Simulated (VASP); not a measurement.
The system is Ti2Sn.

```
Ti Sn
1.0
     3.98077    0.00000    0.00000
     0.00000    3.98077    0.00000
     0.00000    0.00000    7.38678
Ti Sn
4 2
Direct
  0.00000 0.00000 0.00000
  0.50000 0.50000 0.00000
  0.50000 0.00000 0.34520
  0.00000 0.50000 0.65480
  0.50000 0.00000 0.71946
  0.00000 0.50000 0.28054
```

The cell was built by a generator and needn't be a form met in nature.

```yaml
Program: VASP 6.6.1
Task: relaxation of cell and atoms
Functional: PBE
Potentials_or_basis: VASP PAW PBE potentials, release 64 (Ti_sv, Sn_d)
Cutoff: 520 eV
k_mesh: 4 × 4 × 3
Occupations: gaussian, width 0.15 eV
Spin: no spin polarisation
```

At the start: pressure -1.2 GPa; volume 19.51 Å³/atom.

How do energy, volume and symmetry change on relaxing?

Over 6 steps the energy falls by 6.4 meV/atom and the volume is 19.31 Å³/atom (-1.0 %); space group P4/nmm (No. 129, to 0.05 Å).

Step by step:
```
step  energy change (eV)  largest force (eV/Å)  pressure (GPa)  volume (Å³)
   1              0.0000                0.3578           -1.15       117.05
   2             -0.0322                0.0919            0.87       114.66
   3             -0.0346                0.0897            0.79       115.15
   4             -0.0349                0.0563            0.79       115.06
   5             -0.0373                0.0927           -0.41       116.34
   6             -0.0385                0.0448            0.30       115.86
```

Final structure:
```
Ti Sn
1.0
     3.93136    0.00000    0.00000
     0.00000    3.93136    0.00000
     0.00000    0.00000    7.49645
Ti Sn
4 2
Direct
  0.00000 0.00000 0.00000
  0.50000 0.50000 0.00000
  0.50000 0.00000 0.34298
  0.00000 0.50000 0.65702
  0.50000 0.00000 0.72005
  0.00000 0.50000 0.27995
```

Caveat: the k mesh is coarse (spacing up to 0.39 Å⁻¹), so the values aren't converged.

Cost: the PBE cell relaxation behind this (6 atoms in its input) took 1.8 min of wall time on 2 MPI ranks of Intel Xeon Platinum 8488C (Sapphire Rapids). Command: `mpirun -np 2 vasp_std > vasp.out`. The host was shared with other jobs.
